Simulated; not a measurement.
A single-point run of the program (plane waves, PAW) on AlGa3Sb4, ordered on the zincblende lattice (I-42m) with 8 atoms a cell, with the lines that name the functional removed. The cell was relaxed beforehand with r2SCAN.

```cif
data_structure
_symmetry_space_group_name_H-M 'P 1'
_symmetry_Int_Tables_number 1
_cell_length_a 7.5258
_cell_length_b 7.5258
_cell_length_c 7.5258
_cell_angle_alpha 131.806
_cell_angle_beta 131.806
_cell_angle_gamma 70.535
_cell_volume 232.04
loop_
_atom_site_label
_atom_site_type_symbol
_atom_site_fract_x
_atom_site_fract_y
_atom_site_fract_z
_atom_site_occupancy
Al1 Al 0.00000 0.00000 0.00000 1
Sb1 Sb 0.37644 0.37644 0.50223 1
Ga1 Ga 0.75000 0.25000 0.50000 1
Sb2 Sb 0.12579 0.62356 0.00000 1
Ga2 Ga 0.50000 0.50000 0.00000 1
Sb3 Sb 0.87421 0.87421 0.49777 1
Ga3 Ga 0.25000 0.75000 0.50000 1
Sb4 Sb 0.62356 0.12579 0.00000 1
```

```
scf.n_extra_bands = 6 over 51 filled bands (N_el = 102.0): the run solves 57 bands
Crystal: 8 atoms, lattice volume = 232.041 Å³
Basis set: ecut = 420 eV, 4565 PW (Γ)
Symmetry: 8 space group operations
Space group: I-42m (ITA 121)
k-points: 13 of 64 (time reversal used)
[warm-up without exact exchange]
SCF 1 stopped early in 5 iterations: F = -37825.771692 eV  dr2 = 3.52e-6
[exact exchange on]
SCF 2 stopped early in 6 iterations: F = -37842.202124 eV  dr2 = 1.66e-5
hybrid outer 1: dexx = +5.850e-2 eV, tail = 2.41e-4 eV
SCF 3 converged in 8 iterations: F = -37842.201748 eV  dr2 = 4.05e-10
hybrid outer 2: dexx = +1.341e-5 eV, tail = 1.44e-7 eV, Δε = 3.86e-3 eV, ΔF = 1.84e-3 eV/Å
SCF 4 converged in 3 iterations: F = -37842.201748 eV  dr2 = 3.42e-10
hybrid outer 3: dexx = +5.998e-9 eV, tail = 8.05e-10 eV, Δε = 9.87e-5 eV, ΔF = 1.63e-5 eV/Å
hybrid SCF converged: 3 outer / 17 inner (+5 warm-up)
Free energy (F): -37842.201748 eV
Fermi energy:    6.566103 eV
--- Forces (eV/Å), atoms counted from 1 ---
  atom   1  Al      0.00000      0.00000      0.00000
  atom   2  Sb    -0.01657    -0.01657    -0.01455
  atom   3  Ga      0.00000      0.00000      0.00000
  atom   4  Sb      0.01657    -0.01657      0.01455
  atom   5  Ga      0.00000      0.00000      0.00000
  atom   6  Sb      0.01657      0.01657    -0.01455
  atom   7  Ga      0.00000      0.00000      0.00000
  atom   8  Sb    -0.01657      0.01657      0.01455
--- Stress (GPa, compression-positive) ---
       -0.124662       0.000000       0.000000
        0.000000      -0.124662       0.000000
        0.000000       0.000000      -0.134567
  P = ⅓ Tr σ = -0.1280 GPa (-1.280 kbar)
--- Band table (eV; the first three rows and the last of 13) ---
  k-point 0: bands = […, 3.2371, 3.8298, 3.8298, 6.5604, 6.5661, 6.5661, 8.1822, 8.7992, 8.9509, 10.7096, …]
  k-point 1: bands = […, 3.5358, 4.2453, 4.5660, 4.5839, 5.1618, 6.2643, 9.1926, 9.6298, 10.1714, 10.5220, …]
  k-point 2: bands = […, 5.2663, 5.2986, 5.3449, 5.3474, 5.3927, 5.3983, 8.1633, 8.5230, 9.9117, 10.1156, …]
  k-point 12: bands = […, 3.8307, 3.8403, 4.7728, 4.7728, 4.8607, 4.8607, 8.5804, 8.7684, 8.9467, 8.9467, …]
```

The file bands.tsv (bands near the Fermi energy, numbered from 0, rounded):
```tsv
# k_distance	band_46	band_47	band_48	band_49	band_50	band_51	band_52	band_53	band_54
# fermi_ev = 6.566103
# [0, 0, 0] at k_distance = 0.000000
# [0, 0, 0.5] at k_distance = 0.722981
# [0.25, 0.25, 0.25] at k_distance = 0.978622
# [0, 0.5, 0] at k_distance = 1.489847
# [0.5, 0.5, -0.5] at k_distance = 2.061427
# [0.312514127, 0.687485873, -0.312514127] at k_distance = 2.444817
# [-0.312514127, 0.312514127, 0.312514127] at k_distance = 3.016461
# [-0.1250282541, 0.1250282541, 0.5] at k_distance = 3.399851
# [0.5, 0.5, -0.1250282541] at k_distance = 3.971495
# levels_relative_to = fermi_ev
0.000	-2.736	-2.736	-0.006	0.000	0.000	1.616	2.233	2.385	4.144
0.723	-1.267	-1.221	-1.219	-1.173	-1.168	1.597	1.957	3.346	3.550
0.979	-2.285	-1.254	-1.254	-1.241	-1.201	2.679	2.714	2.714	3.326
1.490	-2.428	-2.355	-2.350	-1.384	-1.306	3.484	3.550	3.982	4.115
2.061	-2.726	-1.793	-1.793	-1.705	-1.705	2.014	2.202	2.381	2.381
2.445	-2.938	-2.168	-2.164	-1.185	-1.150	2.236	3.522	3.533	3.887
3.016	-2.938	-2.168	-2.164	-1.185	-1.150	2.236	3.522	3.533	3.887
3.400	-1.820	-1.459	-1.392	-1.311	-1.257	2.020	2.370	4.021	4.318
3.971	-1.820	-1.459	-1.392	-1.311	-1.257	2.020	2.370	4.021	4.318
```
In order the rows are Γ, X, P, N, M, S, S₀, R, G.

**Question.** Which functional gave these numbers?
A. r2SCAN0
B. PBE0
C. Hartree-Fock
D. r2SCANh

**Answer.** B. PBE0. The exchange loop shows exact exchange. PBE0 gives an indirect gap of 1.60 eV, from Γ to X; the least direct gap is 1.62 eV at Γ. Least and direct gap differ so little that the kind isn't settled. The lowest empty level at Γ lies only 19 meV higher, so the place of the conduction bottom isn't settled. The stress of a hybrid is loosely converged here. The log narrows the family; the member has to be judged from the numbers.

Command: `dft run input.yaml --threads 4 --pin off --max-ram 6451MiB --backend cpu --events-out ev --progress --plain --runs-dir out`. Wall time 2.7 min on 4 threads of Intel(R) Xeon(R) 6975P-C (Granite Rapids), on a shared host, load about 0.2 per core; peak host memory 5 GiB.

(Calculated; spin-unpolarised; the phase may be known or hypothetical.)

Spin-orbit coupling is left out, which matters wherever the heavy atoms make up the band edges.
